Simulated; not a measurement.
# MoAs$_{2}$: from a first guess to the relaxed fluorite type

First guess:

```yaml
crystal:
  lattice:
    - [0.00000, 3.00686, 3.00686]
    - [3.00686, 0.00000, 3.00686]
    - [3.00686, 3.00686, 0.00000]
  atoms:
    - { symbol: Mo, position: [0.00000, 0.00000, 0.00000] }
    - { symbol: As, position: [0.25000, 0.25000, 0.25000] }
    - { symbol: As, position: [0.75000, 0.75000, 0.75000] }
```

Computed with an electronic-structure code, DFT, PBE, PAW with the program's default frozen-core files, scalar-relativistic.

Cell and atoms relax within the symmetry of the start on a 11×11×11 k mesh with 0.05 eV Fermi–Dirac smearing.

The start is built from a prototype, known or not as a phase of this compound; the cutoff is 420 eV.

What is the pressure of the first guess?

7.95 GPa.

What does it relax to?

a = 6.135 Å, b = 6.135 Å, c = 6.135 Å, α = 90.00°, β = 90.00°, γ = 90.00° (conventional cell), 19.24 Å³ per atom:
```xyz
3
Lattice="0.0000 3.0674 3.0674 3.0674 0.0000 3.0674 3.0674 3.0674 0.0000" Properties=species:S:1:pos:R:3 pbc="T T T"
Mo    0.0000    0.0000    0.0000
As    1.5337    1.5337    1.5337
As    4.6011    4.6011    4.6011
```

How much energy does the relaxation release?

26 meV/atom.

Run time: the run behind this (3 atoms in its input) took 21 s of wall time on one thread (processor not recorded). Launch command: `dft run input.yaml --threads 1 --pin off --max-ram 3072MiB --backend cpu --events-out ev --progress --plain --runs-dir out`. The program was a development build.
